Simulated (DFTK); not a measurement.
# HfGe (Pm-3m) in DFTK: reference runs

Reference runs on HfGe: the cell as given and a disturbed copy.

Program: DFTK 0.8.2. These are calculated values, not measurements. Logs are shortened: lines on timing, memory, paths and dates and some standing lists are left out, and cuts for length are marked.

**1. The crystal as given**

Symmetry: Pm-3m, No. 221, cubic system. The conventional cell has a = 3.501 Å, b = 3.501 Å, c = 3.501 Å, α = 90.00°, β = 90.00°, γ = 90.00°. Hf (site symmetry m-3m) has 8 Ge at 3.03 Å as nearest neighbours. Ge (site symmetry m-3m) has 8 Hf at 3.03 Å as nearest neighbours.

The cell was built by a generator and needn't be a form met in nature.

**2. Single point, PBE**

Input file run.jl:

```julia
using DFTK
using PseudoPotentialData
using Unitful, UnitfulAtomic
using LinearAlgebra, Printf
include("save.jl")
disable_threading()

# lattice vectors are the columns
lattice = austrip(1u"Å") * [    3.50083787            0.0            0.0;
                      0.0     3.50083787            0.0;
                      0.0            0.0     3.50083787]
symbols   = [:Hf, :Ge]
positions = [[0.0, 0.0, 0.0],
             [0.5, 0.5, 0.5]]
pseudopotentials = PseudoFamily("dojo.nc.sr.pbe.v0_4_1.standard.upf")
elements = Dict(s => ElementPsp(s, pseudopotentials) for s in unique(symbols))
atoms    = [elements[s] for s in symbols]

build_model(lattice, positions; symmetries=true) =
    model_DFT(lattice, atoms, positions;
              functionals=PBE(),
              temperature=austrip(0.05u"eV"),
              smearing=Smearing.FermiDirac(),
              symmetries)
Ecut  = 39.0  # hartree
kgrid = [8, 8, 8]
tol   = 1e-6
to_GPa = ustrip(uconvert(u"GPa", 1u"hartree/bohr^3"))

model = build_model(lattice, positions)
basis = PlaneWaveBasis(model; Ecut, kgrid)
display(basis)
scfres = self_consistent_field(basis;
                               tol,
                               nbandsalg=AdaptiveBands(model; n_bands_converge=18))
display(scfres.energies)
@printf "Fermi level: %.6f eV\n" ustrip(auconvert(u"eV", something(scfres.εF, NaN)))
forces = compute_forces_cart(scfres)
println("Forces (eV/Å)")
for (s, f) in zip(symbols, forces)
    @printf "%-3s %12.6f %12.6f %12.6f\n" s ustrip.(auconvert.(u"eV/Å", f))...
end
stress = compute_stresses_cart(scfres)
println("Stress (GPa)")
display(round.(stress * to_GPa; digits=4))
println("Levels at the first k-point (eV): ", round.(ustrip.(auconvert.(u"eV", scfres.eigenvalues[1][1:scfres.n_bands_converge])); digits=4))
save_scf!(scfres; forces, stress)
```

Potentials or basis: dojo.nc.sr.pbe.v0_4_1.standard.upf (PBE).

Launch:

```console
$ julia --threads=1 run.jl  # save.jl only writes the numbers to a file and isn't shown; printed stress counts tension as positive; times include loading and compiling
```

Standard output:

```text
PlaneWaveBasis discretization:

    Ecut                 : 39.0 Ha
    fft_size             : (40, 40, 40), 64000 total points
    kgrid                : MonkhorstPack([8, 8, 8])
    num.   red. kpoints  : 512
    num. irred. kpoints  : 35

    Discretized Model(gga_x_pbe+gga_c_pbe, 3D):
        lattice (in Bohr)    : [6.61562   , 0         , 0         ]
                               [0         , 6.61562   , 0         ]
                               [0         , 0         , 6.61562   ]
        unit cell volume     : 289.54 Bohr³

        atoms                : GeHf
        pseudopot. family    : PseudoFamily("dojo.nc.sr.pbe.v0_4_1.standard.upf")

        num. electrons       : 26
        spin polarization    : none
        temperature          : 0.0018375 Ha
        smearing             : DFTK.Smearing.FermiDirac()

        terms                : Kinetic()
                               AtomicLocal()
                               AtomicNonlocal()
                               Ewald(nothing)
                               PspCorrection()
                               Hartree()
                               Xc(gga_x_pbe, gga_c_pbe)
                               Entropy()
n     Energy            log10(ΔE)   log10(Δρ)   Diag   Δtime
---   ---------------   ---------   ---------   ----   ------
  1   -145.7330738315                   -0.99    6.3    5.40s
  2   -145.7433559098       -1.99       -1.34    1.3    2.10s
  3   -145.7466684447       -2.48       -1.62    3.1    3.19s
  4   -145.7473419914       -3.17       -2.10    1.9    1.58s
  5   -145.7473840085       -4.38       -2.58    2.2    2.24s
  6   -145.7473863977       -5.62       -2.73    2.2    2.40s
  7   -145.7473873427       -6.02       -3.38    2.0    2.32s
  8   -145.7473874082       -7.18       -4.21    2.2    2.36s
  9   -145.7473874112       -8.53       -4.46    2.9    2.71s
 10   -145.7473874116       -9.36       -4.87    2.0    2.39s
 11   -145.7473874117      -10.17       -5.57    1.1    1.87s
 12   -145.7473874117      -10.94       -6.25    2.3    2.61s
Energy breakdown (in Ha):
    Kinetic             81.3402255
    AtomicLocal         -89.0487722
    AtomicNonlocal      -44.4253700
    Ewald               -93.2740043
    PspCorrection       4.7462730
    Hartree             30.9364600
    Xc                  -36.0211857
    Entropy             -0.0010136

    total               -145.747387411705
Fermi level: 7.909586 eV
Forces (eV/Å)
Hf     -0.000000    -0.000000    -0.000000
Ge     -0.000000    -0.000000    -0.000000
Stress (GPa)
3×3 StaticArraysCore.SMatrix{3, 3, Float64, 9} with indices SOneTo(3)×SOneTo(3):
 11.3777   0.0     -0.0
 -0.0     11.3777   0.0
  0.0     -0.0     11.3777
Levels at the first k-point (eV): [-54.7077, -23.2023, -23.2023, -23.2023, -16.2052, -16.2052, -16.1996, -16.1996, -16.1996, -2.7874, 6.7199, 6.7199, 9.5401, 9.5401, 9.5401, 10.9825, 10.9825, 10.9825]
```

Run time: 74 s. Hardware: 1 thread of AMD EPYC 9R45 (Zen 5), shared host; peak memory 1.8 GiB.

Results:

```
Free energy            : -3965.9885 eV
Pressure               : -11.4 GPa
Band gap on the k mesh : none (metal or under the smearing width)
```

Levels at points of the mesh, in eV from the Fermi level:
```csv
k point,band 9,band 10,band 11,band 12,band 13,band 14,band 15,band 16,band 17,band 18
"(0.00, 0.00, 0.00)",-24.11,-10.70,-1.19,-1.19,1.63,1.63,1.63,3.07,3.07,3.07
"(-0.50, 0.00, 0.00)",-24.09,-8.49,-5.81,-0.42,-0.35,-0.35,3.34,4.27,6.40,6.46
"(-0.50, -0.50, 0.00)",-24.08,-7.95,-2.76,-2.76,-1.74,1.48,1.48,3.24,3.61,4.58
"(-0.50, -0.50, -0.50)",-24.08,-5.93,-3.74,-3.74,-3.74,3.17,3.17,3.17,4.71,4.71
```

The run has no spin-orbit coupling, so splittings on Hf are missing.

**3. Single point, PBE (atoms moved at random, drawn with an rms of 0.05 Å)**

run.jl: that of step 2 with these lines changed.

```diff
@@ -12,4 +12,4 @@
 symbols   = [:Hf, :Ge]
-positions = [[0.0, 0.0, 0.0],
-             [0.5, 0.5, 0.5]]
+positions = [[-0.010057, -0.012604, -0.000721],
+             [0.511419, 0.509829, 0.495902]]
 pseudopotentials = PseudoFamily("dojo.nc.sr.pbe.v0_4_1.standard.upf")
```

Potentials or basis: dojo.nc.sr.pbe.v0_4_1.standard.upf (PBE).

Launch:

```console
$ julia --threads=1 run.jl  # save.jl only writes the numbers to a file and isn't shown; printed stress counts tension as positive; times include loading and compiling
```

Wall time 15 min (1 thread of AMD EPYC 9R45 (Zen 5), shared host); peak memory 8.4 GiB.

The run converged. Its results:

```yaml
Free_energy: -3965.9776 eV
Pressure: -11.1 GPa
Largest_force: 0.199 eV/Å
Band_gap_on_the_k_mesh: none (metal or under the smearing width)
```

Forces in eV/Å, atoms in the order of the input:
```
Hf   0.137  0.143 -0.023
Ge  -0.137 -0.143  0.023
```

Stress tensor (GPa, compression positive):
```
-11.23   0.06  -0.01
  0.06 -11.27  -0.01
 -0.01  -0.01 -10.79
```

Levels at points of the mesh, in eV from the Fermi level:
```
              k point  band 11  band 12  band 13  band 14  band 15  band 16
   (0.00, 0.00, 0.00)    -1.23    -1.21     1.60     1.63     1.69     3.08
  (-0.50, 0.00, 0.00)    -5.80    -0.43    -0.36    -0.34     3.33     4.27
  (0.00, -0.50, 0.00)    -5.80    -0.43    -0.36    -0.34     3.33     4.28
 (-0.50, -0.50, 0.00)    -2.81    -2.76    -1.69     1.40     1.48     3.24
  (0.00, 0.00, -0.50)    -5.81    -0.43    -0.36    -0.34     3.34     4.27
 (-0.50, 0.00, -0.50)    -2.79    -2.76    -1.71     1.45     1.49     3.12
 (0.00, -0.50, -0.50)    -2.79    -2.76    -1.71     1.44     1.49     3.13
(-0.50, -0.50, -0.50)    -3.74    -3.74    -3.69     3.14     3.15     3.17
```
